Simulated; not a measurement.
Structure optimisation: chromium, simple cubic

Level of theory: DFT, BLYP, plane waves (420 eV) with PAW, scalar-relativistic. (PAW data from PBE, frozen cores regenerated.)

k-point mesh 12×12×12, Fermi-Dirac smearing 0.05 eV, starting moments 1.50, -1.50 μB. Cell and atoms relax.

Starting structure:

```
CELL_PARAMETERS angstrom
0.00000 2.34843 2.34843
2.34843 0.00000 2.34843
2.34843 2.34843 0.00000
ATOMIC_POSITIONS crystal
Cr 0.00000 0.00000 0.00000
Cr 0.50000 0.50000 0.50000
```

**Question.** The pressure at the start is 4.8 GPa. By how much does the volume change?

**Answer.** From 12.95 to 13.29 Å³ per atom, 2.6 %. The final cell has a = 2.369 Å.

**Question.** How much energy does the relaxation gain?

**Answer.** 5.0 meV per atom.

**Question.** Which magnetic state does it end in?

**Answer.** non-magnetic.

The BLYP relaxation behind this (2 atoms in its input) needed 13 s of wall time on 2 threads of Arm Neoverse V1. The host was shared with other jobs. The program was a development build.
